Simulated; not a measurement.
Method: DFT PBE, scalar-relativistic, plane waves, PAW. All cells share a 420 eV cutoff and Γ-centred k meshes spaced at most about 0.3 Å⁻¹ (about 0.25 or finer for metals, 2π included). No spin polarisation.

All energies are static (0 K, no zero-point motion).

Compare these two cells of PbAuCl₃, each relaxed at this level.

A.

```xyz
5
Lattice="5.1382 0.0000 0.0000 0.0000 5.1382 0.0000 0.0000 0.0000 5.1382" Properties=species:S:1:pos:R:3 pbc="T T T"
Pb    0.0000    0.0000    0.0000
Au    2.5691    2.5691    2.5691
Cl    2.5691    0.0000    2.5691
Cl    0.0000    2.5691    2.5691
Cl    2.5691    2.5691    0.0000
```

B.

```xyz
5
Lattice="5.5394 0.0000 0.0000 0.0000 5.5394 0.0000 0.0000 0.0000 5.5394" Properties=species:S:1:pos:R:3 pbc="T T T"
Pb    2.7697    2.7697    2.7697
Au    0.0000    0.0000    0.0000
Cl    0.0000    2.7697    2.7697
Cl    2.7697    0.0000    2.7697
Cl    2.7697    2.7697    0.0000
```

Question: Which arrangement of the elements on these sites is preferred, and by what margin?

Answer: A is lower, by 109 meV/atom. The two share one framework of sites and differ in which element sits where. A has the cubic perovskite type, space group Pm-3m (No. 221), 27.1 Å³/atom and no gap on its mesh; B has the cubic perovskite type, space group Pm-3m (No. 221), 34.0 Å³/atom and no gap. Counting Cl atoms around Au and Pb (those within 1.25 times the shortest such distance or 1.15 times the sum of covalent radii; the shortest distance is added where it is long for a bond), A has Pb 12 from 3.6 Å, Au 6 and B has Pb 6, Au 12 from 3.9 Å. The denser one is the lower, and pressure would at first widen the difference. In A, around Pb lie 12 Cl at 3.63 Å (long contacts); Au has 6 Cl at 2.57 Å; around Cl lie 2 Au at 2.57 Å, 4 Pb at 3.63 Å and 8 Cl at 3.63 Å. In B, Pb has 6 Cl at 2.77 Å; Au has 12 Cl at 3.92 Å (long contacts); Cl has 2 Pb at 2.77 Å, 4 Au at 3.92 Å and 8 Cl at 3.92 Å. Both come from invented guesses.

Spin–orbit coupling, which can matter for Au and Pb, is left out. Cells relaxed within their symmetry can be saddle points.
